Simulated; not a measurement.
**Guessed and relaxed cells of Hg3SbP3**

A trial structure of Hg3SbP3 was built thus: random cell by space group and Wyckoff sites (R3m, No. 160). Its size is a rough estimate.

start.cif

```cif
data_structure
_symmetry_space_group_name_H-M 'P 1'
_symmetry_Int_Tables_number 1
_cell_length_a 5.7178
_cell_length_b 5.7178
_cell_length_c 5.7178
_cell_angle_alpha 81.877
_cell_angle_beta 81.877
_cell_angle_gamma 81.877
_cell_volume 181.79
loop_
_atom_site_label
_atom_site_type_symbol
_atom_site_fract_x
_atom_site_fract_y
_atom_site_fract_z
_atom_site_occupancy
Hg1 Hg 0.95938 0.28244 0.95938 1
Hg2 Hg 0.95938 0.95938 0.28244 1
Hg3 Hg 0.28244 0.95938 0.95938 1
Sb1 Sb 0.84891 0.84891 0.84891 1
P1 P 0.74242 0.45096 0.74242 1
P2 P 0.74242 0.74242 0.45096 1
P3 P 0.45096 0.74242 0.74242 1
```

All numbers below come from an electronic-structure code, DFT PBE, scalar-relativistic, plane waves, PAW. Cutoff 420 eV, Gaussian smearing, Γ-centred meshes. Cell and atoms relax first on a coarse mesh and then on a converged one. In between, the cell is made exact in the group found at 0.06 Å. The steps can't lower the symmetry of their start. No spin polarisation.

end.cif

```cif
data_structure
_symmetry_space_group_name_H-M 'P 1'
_symmetry_Int_Tables_number 1
_cell_length_a 6.3564
_cell_length_b 6.3564
_cell_length_c 6.3564
_cell_angle_alpha 100.648
_cell_angle_beta 100.648
_cell_angle_gamma 100.648
_cell_volume 241.60
loop_
_atom_site_label
_atom_site_type_symbol
_atom_site_fract_x
_atom_site_fract_y
_atom_site_fract_z
_atom_site_occupancy
Hg1 Hg 0.93697 0.57889 0.93697 1
Hg2 Hg 0.93697 0.93697 0.57889 1
Hg3 Hg 0.57889 0.93697 0.93697 1
Sb1 Sb 0.19333 0.19333 0.19333 1
P1 P 0.52223 0.29528 0.52223 1
P2 P 0.52223 0.52223 0.29528 1
P3 P 0.29528 0.52223 0.52223 1
```

The symmetry stays R3m (No. 160). The volume per atom grows by 32.9 %, from 26.0 to 34.5 Å³. The shortest distance goes from 1.94 Å (Hg–P) to 2.22 Å (P–P). The ratio c/a of the conventional cell changes by a factor of 0.60. The energy falls by about 2.0 eV/atom (the start's value is from the coarse mesh). The end is written in a standard setting, so origin, axes and order of atoms can differ from the start's.

```yaml
Volume_per_atom: 34.51 Å³
Density: 5.61 g/cm³
Energy_over_the_elements: +0.132 eV/atom
Gap_on_the_6×6×6_mesh_of_the_7-atom_cell: 1.36 eV
```

Energies over the elements count from the elements' standard structures at the same level, with no fitted energy shifts. The references include black phosphorus and crystalline Hg. It can't be a ground state, since the elements alone are lower.

The last run used Gaussian smearing of 0.02 eV. These runs have no spin–orbit coupling, which can matter for Hg and Sb. The reference form of P is held partly by dispersion forces, which this level lacks. A structure relaxed within its symmetry needn't be a true minimum. In all, the 4 runs took 33 min on 1 thread of Arm Neoverse V1 (shared host).
